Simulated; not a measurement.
A plane-wave DFT run (scalar-relativistic PAW potentials unless the input names others): input and command.

```yaml
crystal:
  lattice:
    - [4.0007562979, 2.3098377256, 4.4471734853]
    - [-4.0007562979, 2.3098377256, 4.4471734853]
    - [0.0, -4.6196754511, 4.4471734853]
  atoms:
    - { symbol: Rb, position: [0.5, 0.0, 0.0] }
    - { symbol: Rb, position: [0.0, 0.5, 0.0] }
    - { symbol: Rb, position: [0.0, 0.0, 0.5] }
    - { symbol: Bi, position: [0.6097921915, 0.6097921915, 0.6097921915] }
    - { symbol: Bi, position: [0.3902078085, 0.3902078085, 0.3902078085] }
basis:
  ecutwfc: 420
  xc_grid: 2
  ecutrho_ratio: 9
kpoints:
  mp_grid: { grid: [6, 6, 6] }
hamiltonian:
  xc: pbe
scf:
  occupations: { method: gaussian, width: 0.1 }
output:
  forces: true
  eigenvalues: true
  stress: true
```

```bash
dft run input.yaml --threads 1 --pin off --max-ram 2560MiB --backend cpu --events-out ev --progress --plain --runs-dir out
```

Abridged log:
```
Pseudopotentials: kind: paw
Pseudopotential: Rb, paw, valence charge 9, recommended cutoff 420 eV (normal)
Pseudopotential: Bi, paw, valence charge 15, recommended cutoff 420 eV (normal)
Functional definition: PBE
Crystal: 5 atoms, lattice volume = 246.581 Å³
Basis set: ecut = 420 eV, 4845 PW (Γ), exchange–correlation on 144×144×144 points (8 copies of the dense FFT grid, shifted against one another)
Bands: 35, of which v1, the nominal top of the filled ones, is band 29 counted from 1 (28 counted from 0)
Symmetry: 12 space group operations
Space group: R-3m (ITA 166), of the structure as read, at distance tolerance 6.3e-5 Å
k-points: 32 of 216
Initial density: superposition of atomic densities (neutral atoms: chi_scale 0, normalization atom), corrected by the library's trained network
Initial wavefunctions: pseudopotential atomic-orbital guess
Functional: x = pbe(κ = 0.804, μ = 0.21951497), c = pbe(β = 0.06672455)
SCF iter   1: F=—  HF=-34595.970291 eV  |F-HF|=—  |Δ(HF+E_count)|=         —  Δρ=1.70e-3  dr2=2.05e-2  ethr=1.77e-3  ⟨swp⟩=8.5  Hψ=5404  notcnv=0
SCF iter   2: F=—  HF=-34595.967963 eV  |F-HF|=—  |Δ(HF+E_count)|=   2.33e-3  Δρ=7.46e-4  dr2=4.65e-3  ethr=3.60e-5  ⟨swp⟩=2.1  Hψ=2069  notcnv=0  defer=2
SCF iter   3: F=—  HF=-34595.968087 eV  |F-HF|=—  |Δ(HF+E_count)|=   1.24e-4  Δρ=6.25e-4  dr2=1.44e-3  ethr=8.17e-6  ⟨swp⟩=2.0  Hψ=1912  notcnv=0  defer=2
SCF iter   4: F=—  HF=-34595.967598 eV  |F-HF|=—  |Δ(HF+E_count)|=   4.89e-4  Δρ=1.23e-4  dr2=5.97e-5  ethr=2.53e-6  ⟨swp⟩=2.0  Hψ=1908  notcnv=0  defer=2
SCF iter   5: F=—  HF=-34595.967532 eV  |F-HF|=—  |Δ(HF+E_count)|=   6.56e-5  Δρ=3.78e-5  dr2=8.06e-6  ethr=1.05e-7  ⟨swp⟩=2.0  Hψ=1917  notcnv=0  defer=2
SCF iter   6: F=—  HF=-34595.967532 eV  |F-HF|=—  |Δ(HF+E_count)|=   4.90e-7  Δρ=1.11e-5  dr2=5.69e-7  ethr=1.41e-8  ⟨swp⟩=2.0  Hψ=1913  notcnv=0  defer=2
SCF iter   7: F=-34595.967533 eV  HF=-34595.967533 eV  |F-HF|=1.26e-8  |Δ(HF+E_count)|=   2.89e-7  Δρ=2.83e-6  dr2=2.84e-8  ethr=1.75e-10  ⟨swp⟩=11.3  Hψ=6217  notcnv=0
SCF 1 converged in 7 iterations: F = -34595.967533 eV  dr2 = 2.84e-8
SCF converged after 7 iterations
Free energy (F): -34595.967533 eV
Harris-Foulkes:  -34595.967533 eV  (|F-HF|=1.26e-8)
Internal energy: -34595.949828 eV  (E = F + TS)
E sigma→0 (E₀):  -34595.958680 eV
Entropy (-TS):   -0.017705 eV (-3.541 meV/atom)
Fermi energy:    5.346938 eV
--- Forces (eV/Å), atoms counted from 1 ---
  atom   1  Rb     0.00000000     0.00000000     0.00000000
  atom   2  Rb     0.00000000     0.00000000     0.00000000
  atom   3  Rb     0.00000000     0.00000000     0.00000000
  atom   4  Bi     0.00000000     0.00000000     0.00254848
  atom   5  Bi     0.00000000     0.00000000    -0.00254848
--- Stress (GPa, compression-positive) ---
       -0.006422       0.000000       0.000000
        0.000000      -0.006422       0.000000
        0.000000       0.000000       0.013986
  P = ⅓ Tr σ = 0.0004 GPa (0.004 kbar)
```

Apart from outputs, empty bands and the relaxation, which only the reference makes, the input differs from a reference run on usual settings in basis.xc_grid: not typed → 2; basis.ecutrho_ratio: not typed → 9. The reference, at the same geometry, ended its own course with pressure 0.00 GPa, largest force 0.002 eV/Å, no gap on the mesh. This run converged in 7 SCF iterations with an energy at zero smearing 0.01 meV/atom above the reference's, pressure 0.00 GPa, largest force 0.003 eV/Å, no gap on the mesh.

The run took 16 s on 1 thread of Arm Neoverse V2, on a shared host, peak memory 0.79 GiB.